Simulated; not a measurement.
Method: DFT PBE, scalar-relativistic, plane waves, PAW. All cells share a 420 eV cutoff and Γ-centred k meshes spaced at most about 0.3 Å⁻¹ (about 0.25 or finer for metals, 2π included). No spin polarisation.

All energies are static (0 K, no zero-point motion).

Compare these two cells of BeRhS3, each relaxed at this level.

A.

```yaml
crystal:
  lattice:
    - [4.22333, 0.00000, 0.00000]
    - [0.00000, 4.22333, 0.00000]
    - [0.00000, 0.00000, 4.22333]
  atoms:
    - { symbol: Be, position: [0.00000, 0.00000, 0.00000] }
    - { symbol: Rh, position: [0.50000, 0.50000, 0.50000] }
    - { symbol: S, position: [0.50000, 0.00000, 0.00000] }
    - { symbol: S, position: [0.00000, 0.50000, 0.00000] }
    - { symbol: S, position: [0.00000, 0.00000, 0.50000] }
```

B.

```yaml
crystal:
  lattice:
    - [5.13762, 0.00000, 0.00000]
    - [-2.56881, 4.44931, 0.00000]
    - [0.00000, 0.00000, 4.26185]
  atoms:
    - { symbol: Be, position: [0.00000, 0.00000, 0.50000] }
    - { symbol: Rh, position: [0.00000, 0.00000, 0.00000] }
    - { symbol: S, position: [0.50000, 0.00000, 0.00000] }
    - { symbol: S, position: [0.00000, 0.50000, 0.00000] }
    - { symbol: S, position: [0.50000, 0.50000, 0.00000] }
```

Task: Which is lower in energy, and by how much?

Result: A is lower, by 148 meV/atom. A has the cubic perovskite type, space group Pm-3m (No. 221), 15.1 Å³/atom and no gap on its mesh; B has space group P6/mmm (No. 191), 19.5 Å³/atom and no gap. Counting S atoms around Be and Rh (those within 1.25 times the shortest such distance or 1.15 times the sum of covalent radii; the shortest distance is added where it is long for a bond), A has Be 6, Rh 12 from 3.0 Å and B has Be 12 from 3.3 Å, Rh 6. The denser one is the lower, and pressure would at first widen the difference. Even the lower one lies +0.53 eV/atom against the reference forms of the elements (uncorrected), so neither is stable at this level. Both come from invented guesses. The lowest form computed isn't among them: it has space group P4/mmm (No. 123), 18.3 Å³/atom and lies 158 meV/atom below the best shown.

In Pm-3m, P6/mmm an odd number of electrons in the primitive cell allows no gap without spin; a larger cell or a magnetic state could open one. Cells relaxed within their symmetry can be saddle points. Some types were kept out of the candidates beforehand, so the set may lack a known form.
